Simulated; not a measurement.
# Si2SnSe2: competing structures

Level of theory: DFT PBE, scalar-relativistic, plane waves, PAW. All cells share a 420 eV cutoff and Γ-centred k meshes spaced at most about 0.3 Å⁻¹ (about 0.25 or finer for metals, 2π included). No spin polarisation.

Energies over the elements count from the elements' standard structures at the same level, with no fitted energy shifts. The references include grey tin.

Temperature and zero-point effects are left out. The comparison covers the computed candidates alone. No dispersion correction is applied, so the spacing and binding between layers, chains or molecules are poorly described (P6_3/mmc), and this can change margins and order among such cells. Kohn–Sham gaps at this level usually fall short of measured ones. The reference form of Se is held partly by dispersion forces, which this level lacks.

Invented guesses were relaxed alike, and ends that match in structure were merged. ΔE counts from the first row. Coordination counts Se atoms around Si and Sn (those within 1.25 times the shortest such distance or 1.15 times the sum of covalent radii; a plus sign parts nearer from farther groups; the shortest distance is added where it is long for a bond). The ends were matched against large subsets of the Crystallography Open Database and the Materials Project, so a missing match doesn't prove that a structure is unreported.

| # | reached from | type and space group | atoms | Å³/atom | coordination | ΔE (meV/atom) | gap on mesh (eV) | in databases |
| --- | --- | --- | --- | --- | --- | --- | --- | --- |
| 1 | YbMn2As2 type (P-3m1) | P-3m1 (No. 164) | 5 | 25.8 | Si 1, Sn 6 | 0 | 0.12 | no match |
| 2 | EuIn2P2 type (P6_3/mmc) | P6_3/mmc (No. 194) | 10 | 26.1 | Si 3, Sn 6 from 3.4 Å | 342 | 0.00 | no match |
| 3 | CdN2Cl2 type (Cmmm) | Cmmm (No. 65) | 5 | 25.5 | Si 4 from 2.8 Å, Sn 4 | 378 | 0.00 | no match |
| 4 | random cell | P4mm (No. 99) | 5 | 28.6 | Si 1, Sn 4 from 3.1 Å | 582 | 0.00 | no match |
| 5 | random cell | P4/mmm (No. 123) | 5 | 24.8 | Si 1+4, Sn 4 | 640 | 0.00 | no match |
| 6 | random cell | P4/mmm (No. 123) | 5 | 43.8 | Si 4 from 3.8 Å, Sn 2 | 1301 | 0.00 | no match |
| 7 | random cell | Fd-3m (No. 227) | 10 | 38.2 | Si 6 from 4.1 Å, Sn 4 | 1544 | 0.00 | no match |

The lowest: Space group P-3m1 (No. 164), trigonal, a = 4.085 Å, c = 8.917 Å. Si has 1 Se at 2.33 Å and 3 Si at 2.45 Å; around Sn lie 6 Se at 2.96 Å; Se is surrounded by 1 Si at 2.33 Å and 3 Sn at 2.96 Å. Its energy over the elements is −0.166 eV/atom. It lies below the elements, which doesn't yet make it stable against other compounds or structures. An observed structure of this formula, if there is one, may be missing.

```xyz
5
Lattice="4.0852 0.0000 0.0000 -2.0426 3.5379 0.0000 0.0000 0.0000 8.9169" Properties=species:S:1:pos:R:3 pbc="T T T"
Si    0.0000    2.3586    4.1191
Si    2.0426    1.1793    4.7978
Sn    0.0000    0.0000    0.0000
Se    0.0000    2.3586    1.7904
Se    2.0426    1.1793    7.1265
```

The second: Space group P6_3/mmc (No. 194), hexagonal, a = 3.483 Å, c = 24.803 Å. Si has 3 Se at 2.49 Å; Sn is surrounded by 6 Se at 3.43 Å and 6 Sn at 3.48 Å; Se is surrounded by 3 Si at 2.49 Å and 3 Sn at 3.43 Å. Counting Se atoms around Si and Sn, the first has Si 1, Sn 6 and the second has Si 3, Sn 6 from 3.4 Å. The first holds Si–Si nets (shortest 2.45 Å); in the second the shortest Si–Si distance is 3.48 Å. Cells relaxed within their symmetry can be saddle points. Some types were kept out of the candidates beforehand, so the set may lack a known form.
